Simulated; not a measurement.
All numbers below come from DFT PBE, scalar-relativistic, plane waves, PAW. Settings: cutoff 420 eV, Γ-centred meshes spaced at most about 0.3 Å⁻¹, and about 0.25 Å⁻¹ or finer for metals (2π included), Gaussian smearing. No spin polarisation.

Temperature and zero-point effects are left out.

Two relaxed structures of NbWS₄:

A.

```cif
data_structure
_symmetry_space_group_name_H-M 'Pmma'
_symmetry_Int_Tables_number 51
_cell_length_a 13.7442
_cell_length_b 3.2763
_cell_length_c 5.6883
_cell_angle_alpha 90.000
_cell_angle_beta 90.000
_cell_angle_gamma 90.000
_cell_volume 256.14
loop_
_atom_site_label
_atom_site_type_symbol
_atom_site_symmetry_multiplicity
_atom_site_Wyckoff_symbol
_atom_site_fract_x
_atom_site_fract_y
_atom_site_fract_z
_atom_site_occupancy
Nb1 Nb 2 e 0.75000 0.00000 0.67440 1
W1 W 2 f 0.75000 0.50000 0.16565 1
S1 S 4 i 0.86177 0.00000 0.33075 1
S2 S 4 j 0.86419 0.50000 0.84175 1
```

B.

```cif
data_structure
_symmetry_space_group_name_H-M 'R3m:H'
_symmetry_Int_Tables_number 160
_cell_length_a 3.2669
_cell_length_b 3.2669
_cell_length_c 41.2783
_cell_angle_alpha 90.000
_cell_angle_beta 90.000
_cell_angle_gamma 120.000
_cell_volume 381.52
loop_
_atom_site_label
_atom_site_type_symbol
_atom_site_symmetry_multiplicity
_atom_site_Wyckoff_symbol
_atom_site_fract_x
_atom_site_fract_y
_atom_site_fract_z
_atom_site_occupancy
Nb1 Nb 3 a 0.66667 0.33333 0.33320 1
W1 W 3 a 0.33333 0.66667 0.16684 1
S1 S 3 a 0.00000 0.00000 0.12948 1
S2 S 3 a 0.00000 0.00000 0.20421 1
S3 S 3 a 0.33333 0.66667 0.29471 1
S4 S 3 a 0.66667 0.33333 0.03836 1
```

**Question.** Which would you expect to be lower, and how large is the difference?

**Answer.** A is lower, by 10 meV/atom. A has Nb and W ordered on 2H molybdenite sites, space group Pmma (No. 51), 21.3 Å³/atom and no gap on its mesh; B has space group R3m (No. 160), 21.2 Å³/atom and no gap. In A, around Nb lie 6 S at 2.46–2.49 Å, 4 W at 3.24–3.33 Å and 2 Nb at 3.28 Å; around W lie 6 S at 2.42–2.43 Å, 4 Nb at 3.24–3.33 Å and 2 W at 3.28 Å; S on its first site has 2 W at 2.43 Å and 1 Nb at 2.49 Å; 1 more site not described. In B, Nb has 6 S at 2.47 Å; around W lie 6 S at 2.44 Å; S on its first site is surrounded by 3 W at 2.44 Å; 3 more sites not described. Both come from invented guesses.

The k mesh leaves some 4 meV/atom of noise in the energy of each metallic cell. Weakly bound directions are ill-defined at this level, which has no dispersion term (Pmma, R3m), and this can change margins and order among such cells. These runs have no spin–orbit coupling, which can matter for W. In R3m an odd number of electrons in the primitive cell allows no gap without spin; a larger cell or a magnetic state could open one. A magnetic state wasn't ruled out in cells without spin, among them R3m. Cells relaxed within their symmetry can be saddle points.
